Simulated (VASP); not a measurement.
# Si8H in VASP: work function with PBEsol

Aim: the work function of Si8H with PBEsol.

Everything below comes from runs of VASP 6.6.1. Logs are shortened: lines on timing, memory, paths and dates and some standing lists are left out, and cuts for length are marked.

## (1) The structure

The cell holds a slab with vacuum, 9 atoms: a = 3.844 Å, b = 3.844 Å, c = 30.379 Å, α = 90.00°, β = 90.00°, γ = 120.00°.

The cell was built by a generator and needn't be a form met in nature.

## (2) Work function, PBEsol

INCAR reads:

```
SYSTEM = Si8H
PREC = Accurate
ENCUT = 520
EDIFF = 1E-6
ISMEAR = 0
SIGMA = 0.05
LREAL = .False.
LASPH = .True.
NELM = 80
ALGO = Normal
ISIF = 2
LWAVE = .False.
LCHARG = .True.
LDIPOL = .True.
IDIPOL = 3
DIPOL = 0.5 0.5 0.501
GGA = PS
LELF = .True.
LVHAR = .True.
LVACPOTAV = .True.
```

KPOINTS reads:

```
regular mesh
0
Gamma
  10 10 1
  0 0 0
```

POSCAR reads:

```
Si8H                                    
1.0
    3.8436203400      0.0000000000      0.0000000000
   -1.9218101200      3.3286729000      0.0000000000
    0.0000000000      0.0000000000     30.3791969200
  Si              H             
     8     1
Direct
     1.0000000000000000    0.0000000000000000    0.3581951263696324
     0.6666669999999968    0.3333330000000032    0.3831448649997892
     0.6666669999999968    0.3333330000000032    0.4605200402682175
     0.3333330000000032    0.6666669999999968    0.4863064351254708
     0.3333330000000032    0.6666669999999968    0.5639857383916331
     0.0000000000000000    0.0000000000000000    0.5893048451673722
     1.0000000000000000    1.0000000000000000    0.6673379733972886
     0.6666669999999968    0.3333330000000032    0.6876069879535945
     1.0000000000000000    0.0000000000000000    0.3085515183270034
```

Potentials or basis: VASP PAW PBE potentials, release 64 (Si, H).

On the command line:

```bash
cat potpaw_PBE.64/Si/POTCAR potpaw_PBE.64/H/POTCAR > POTCAR
mpirun -np 1 vasp_std > vasp.out
```

OUTCAR:

```text
SYSTEM = Si8H
   PREC = Accurate
   ENCUT = 520
   EDIFF = 1E-6
   ISMEAR = 0
   LREAL = .False.
   LASPH = .True.
   NELM = 80
   ISIF = 2
   GGA = PS

 ion  position               nearest neighbor table
   1  0.000  0.000  0.358-   9 1.51   2 2.34   2 2.34   2 2.34
   2  0.667  0.333  0.383-   1 2.34   1 2.34   1 2.34   3 2.35
   3  0.667  0.333  0.461-   2 2.35   4 2.35   4 2.35   4 2.35
   4  0.333  0.667  0.486-   3 2.35   3 2.35   3 2.35   5 2.36
   5  0.333  0.667  0.564-   6 2.35   6 2.35   6 2.35   4 2.36
   6  0.000  0.000  0.589-   5 2.35   5 2.35   5 2.35   7 2.37
   7  0.000  0.000  0.667-   8 2.30   8 2.30   8 2.30   6 2.37
   8  0.667  0.333  0.688-   7 2.30   7 2.30   7 2.30
   9  0.000  0.000  0.309-   1 1.51

  LATTYP: Found a hexagonal cell.
 ALAT       =     3.8436203400
 C/A-ratio  =     7.9037975223

  Lattice vectors:

 A1 = (   3.8436203400,   0.0000000000,   0.0000000000)
 A2 = (  -1.9218101200,   3.3286729000,   0.0000000000)
 A3 = (   0.0000000000,   0.0000000000,  30.3791969200)

Analysis of symmetry for initial positions (statically):
=====================================================================
 Subroutine PRICEL returns:
 Original cell was already a primitive cell.

 Routine SETGRP: Setting up the symmetry group for a
 hexagonal supercell.

 Subroutine GETGRP returns: Found  6 space group operations
 (whereof  6 operations were pure point group operations)
 out of a pool of 24 trial point group operations.

The static configuration has the point symmetry C_3v.

Analysis of symmetry for dynamics (positions and initial velocities):
=====================================================================
 Subroutine PRICEL returns:
 Original cell was already a primitive cell.

 Routine SETGRP: Setting up the symmetry group for a
 hexagonal supercell.

 Subroutine GETGRP returns: Found  6 space group operations
 (whereof  6 operations were pure point group operations)
 out of a pool of 24 trial point group operations.

The dynamic configuration has the point symmetry C_3v.

 Subroutine INISYM returns: Found  6 space group operations
 (whereof  6 operations are pure point group operations),
 and found     1 'primitive' translations

----------------------------------------------------------------------------------------

                                     Primitive cell

  volume of cell :     388.6762

  direct lattice vectors                    reciprocal lattice vectors
     3.843620340  0.000000000  0.000000000     0.260171378  0.150210009  0.000000000
    -1.921810120  3.328672900  0.000000000     0.000000000  0.300420026  0.000000000
     0.000000000  0.000000000 30.379196920     0.000000000  0.000000000  0.032917263

  length of vectors
     3.843620340  3.843620352 30.379196920     0.300420027  0.300420026  0.032917263

  position of ions in fractional coordinates (direct lattice)
     0.000000000  0.000000000  0.358195126
     0.666667000  0.333333000  0.383144865
     0.666667000  0.333333000  0.460520040
     0.333333000  0.666667000  0.486306435
     0.333333000  0.666667000  0.563985738
     0.000000000  0.000000000  0.589304845
     0.000000000  0.000000000  0.667337973
     0.666667000  0.333333000  0.687606988
     0.000000000  0.000000000  0.308551518

  ion indices of the primitive-cell ions
   primitive index   ion index
                 1           1
                 2           2
                 3           3
                 4           4
                 5           5
                 6           6
                 7           7
                 8           8
                 9           9

----------------------------------------------------------------------------------------

 KPOINTS: regular mesh

Automatic generation of k-mesh.
 Grid dimensions read from file:
 generate k-points for:   10   10    1

 Generating k-lattice:

  Cartesian coordinates                     Fractional coordinates (reciprocal lattice)
     0.026017138  0.015021001  0.000000000     0.100000000 -0.000000000  0.000000000
     0.000000000  0.030042003  0.000000000     0.000000000  0.100000000  0.000000000
     0.000000000  0.000000000  0.032917263     0.000000000  0.000000000  1.000000000

  Length of vectors
     0.030042003  0.030042003  0.032917263

  Shift w.r.t. Gamma in fractional coordinates (k-lattice)
     0.000000000  0.000000000  0.000000000

 Subroutine IBZKPT returns following result:
 ===========================================

 Found     14 irreducible k-points:

 Following reciprocal coordinates:
            Coordinates               Weight
  0.000000  0.000000  0.000000      1.000000
  0.100000 -0.000000  0.000000      6.000000
  0.200000 -0.000000  0.000000      6.000000
  0.300000  0.000000  0.000000      6.000000
  0.400000  0.000000  0.000000      6.000000
  0.500000 -0.000000  0.000000      3.000000
  0.100000  0.100000  0.000000      6.000000
  0.200000  0.100000  0.000000     12.000000
  0.300000  0.100000  0.000000     12.000000
  0.400000  0.100000  0.000000     12.000000
  0.200000  0.200000  0.000000      6.000000
  0.300000  0.200000  0.000000     12.000000
  0.400000  0.200000  0.000000      6.000000
  0.300000  0.300000  0.000000      6.000000
   k-points           NKPTS =     14   k-points in BZ     NKDIM =     14   number of bands    NBANDS=     21
   number of dos      NEDOS =    301   number of ions     NIONS =      9
   total plane-waves  NPLWV = 216000
   dimension x,y,z NGX =    30 NGY =   30 NGZ =  240
   dimension x,y,z NGXF=    60 NGYF=   60 NGZF=  480
   ions per type =               8   1
   NGX,Y,Z   is equivalent  to a cutoff of  12.98, 12.98, 13.13 a.u.
   NGXF,Y,Z  is equivalent  to a cutoff of  25.95, 25.95, 26.27 a.u.
 SYSTEM =  Si8H
   PREC   = accura    normal or accurate (medium, high low for compatibility)
   ISTART =      0    job   : 0-new  1-cont  2-samecut
   ICHARG =      2    charge: 1-file 2-atom 10-const
   ISPIN  =      1    spin polarized calculation?
   LNONCOLLINEAR =      F non collinear calculations
   LSORBIT =      F    spin-orbit coupling
   LASPH  =      T    aspherical Exc in radial PAW
   ENCUT  =  520.0 eV  38.22 Ry    6.18 a.u.   7.15  7.15 56.49*2*pi/ulx,y,z
   NELM   =     80;   NELMIN=  2; NELMDL= -5     # of ELM steps
   EDIFF  = 0.1E-05   stopping-criterion for ELM
   LREAL  =      F    real-space projection
   EDIFFG = 0.1E-04   stopping-criterion for IOM
   NSW    =      0    number of steps for IOM
   IBRION =     -1    ionic relax: 0-MD 1-quasi-New 2-CG
   NFREE  =      0    steps in history (QN), initial steepest desc. (CG)
   ISIF   =      2    stress and relaxation
   ISYM   =      2    0-nonsym 1-usesym 2-fastsym
   POTIM  = 0.5000    time-step for ionic-motion
   TEBEG  =    0.0;   TEEND  =   0.0 temperature during run
   PSTRESS=    0.0 pullay stress
   NELECT =      33.0000    total number of electrons
   NUPDOWN=      -1.0000    fix difference up-down
   EMIN   =  10.00;   EMAX   =-10.00  energy-range for DOS
   EFERMI =   0.00;   METHOD = LEGACY
   ISMEAR =     0;   SIGMA  =   0.05  broadening in eV -4-tet -1-fermi 0-gaus
   EFERMI_NEDOS =   21; number of points for ismear=-14 and -15
   IALGO  =     38    algorithm
   IMIX   =      4    mixing-type and parameters
     AMIX     =   0.40;   BMIX     =  1.00
     AMIX_MAG =   1.60;   BMIX_MAG =  1.00
  volume/ion in A,a.u.               =      43.19       291.44
  Fermi-wavevector in a.u.,A,eV,Ry     =   0.719532  1.359719  7.044096  0.517726
  Thomas-Fermi vector in A             =   1.808752
   LORBIT       =      0    0 simple, 1 ext, 2 COOP (PROOUT), +10 PAW based schemes
   GGA     = PS    functional components
   LHFCALC =     F    Hartree Fock is set to
   AEXX    =    0.0000 exact exchange contribution
   IVDW    =     0    specifies the selected vdW correction
   LEPSILON=     F    determine dielectric tensor
   LRPA    =     F    only Hartree local field effects (RPA)
 non-spin polarized calculation
 Gauss-broadening in eV      SIGMA  =   0.05
  energy-cutoff  :      520.00
  volume of cell :      388.68
 maximum number of plane-waves:     10525
 NGX is ok and might be reduce to    30
   NGX = 15   NGY = 15   NGZ =113

 dipolmoment           0.000000      0.000000     -0.009401 electrons x Angstroem

 number of electron      33.0000004 magnetization

 dipolmoment           0.000000      0.000000      0.016914 electrons x Angstroem

 Free energy of the ion-electron system (eV)
  ---------------------------------------------------
  ext. energy  EPLUGINS =         0.00000000
  ---------------------------------------------------
  free energy    TOTEN  =       -47.77063133 eV

  energy without entropy =      -47.76580492  energy(sigma->0) =      -47.76821813

 E-fermi :  -0.1520     XC(G=0):  -4.4841

 val. band max:       -0.2164123086   @ k =   0.3000   0.2000   0.0000
 cond. band min:      -0.1492300741   @ k =   0.3000   0.0000   0.0000
 fundamental gap:      0.0671822345
 Fermi energy:        -0.1519938814

 k-point     1 :       0.0000    0.0000    0.0000
  band No.  band energies     occupation
      1     -12.1868      2.00000
      2     -11.7549      2.00000
      3     -11.0513      2.00000
      4     -10.2882      2.00000
      5      -6.9385      2.00000
      6      -5.6456      2.00000
[... 13 lines left out ...]
     20       1.8714      0.00000
     21       2.4587      0.00000

 k-point     2 :       0.1000   -0.0000    0.0000
  band No.  band energies     occupation
      1     -12.0704      2.00000
      2     -11.6394      2.00000
      3     -10.9369      2.00000
      4     -10.1730      2.00000
      5      -6.8857      2.00000
      6      -5.6059      2.00000
[... 13 lines left out ...]
     20       2.1581      0.00000
     21       2.4415      0.00000
[... 247 lines left out ...]
      5      -7.8274      2.00000
      6      -7.1863      2.00000
[... 13 lines left out ...]
     20       2.4350      0.00000
     21       2.8089      0.00000

 k-point    14 :       0.3000    0.3000    0.0000
  band No.  band energies     occupation
      1      -9.4336      2.00000
      2      -9.1866      2.00000
      3      -8.8477      2.00000
      4      -8.3779      2.00000
      5      -7.7846      2.00000
      6      -7.2931      2.00000
[... 13 lines left out ...]
     20       2.3484      0.00000
     21       3.2944      0.00000

------------------------ aborting loop because EDIFF is reached ----------------------------------------

  FORCE on cell =-STRESS in cart. coord.  units (eV):
  Direction    XX          YY          ZZ          XY          YZ          ZX
  --------------------------------------------------------------------------------------
  -------------------------------------------------------------------------------------
  Total        0.6730718      0.6730719     -0.0097359      0.0000000      0.0000000     -0.0000000
  in kB        2.7744961      2.7744961     -0.0401326      0.0000000      0.0000000     -0.0000000
  external PRESSURE =       1.8362865 kB  Pullay stress =       0.0000000 kB

 VOLUME and BASIS-vectors are now :
 -----------------------------------------------------------------------------
  energy-cutoff  :      520.00
  volume of cell :      388.68
      direct lattice vectors                 reciprocal lattice vectors
     3.843620340  0.000000000  0.000000000     0.260171378  0.150210009  0.000000000
    -1.921810120  3.328672900  0.000000000     0.000000000  0.300420026  0.000000000
     0.000000000  0.000000000 30.379196920     0.000000000  0.000000000  0.032917263

 POSITION                                       TOTAL-FORCE (eV/Angst)
 -----------------------------------------------------------------------------------
      0.00000      0.00000     10.88168        -0.000000      0.000000     -0.012223
      1.92181      1.10956     11.63963         0.000000      0.000000      0.014095
      1.92181      1.10956     13.99023        -0.000000     -0.000000     -0.001681
     -0.00000      2.21912     14.77360         0.000000     -0.000000     -0.002331
     -0.00000      2.21912     17.13343         0.000000     -0.000000      0.007336
      0.00000      0.00000     17.90261        -0.000000      0.000000     -0.002803
      0.00000      0.00000     20.27319        -0.000000      0.000000     -0.002026
      1.92181      1.10956     20.88895         0.000000     -0.000000      0.000871
      0.00000      0.00000      9.37355        -0.000000      0.000000     -0.001238
 -----------------------------------------------------------------------------------
    total drift:                               -0.000066      0.000038     -0.000026

  FREE ENERGIE OF THE ION-ELECTRON SYSTEM (eV)
  ---------------------------------------------------
  free  energy   TOTEN  =       -47.7706313343 eV

  energy  without entropy=      -47.7658049197  energy(sigma->0) =      -47.76821813

 vacuum level on the upper side and lower side of the slab         4.468         4.229
```

Run time: 4.2 min. Hardware: 1 thread of Intel Xeon 6975P-C (Granite Rapids), shared host; peak memory 0.51 GiB.

Results:

```yaml
Free_energy: -47.7706 eV
Largest_force: 0.014 eV/Å
Band_gap_on_the_k_mesh: none (metal or under the smearing width)
Work_function_of_the_upper_face: 4.62 eV
Work_function_of_the_lower_face: 4.38 eV
```

Forces on the atoms (eV/Å):
```
Si   0.000  0.000 -0.012
Si   0.000  0.000  0.014
Si   0.000  0.000 -0.002
Si   0.000  0.000 -0.002
Si   0.000  0.000  0.007
Si   0.000  0.000 -0.003
Si   0.000  0.000 -0.002
Si   0.000  0.000  0.001
H    0.000  0.000 -0.001
```

Caveat: the PAW data sets were made with another functional, which shifts forces and pressure a little.
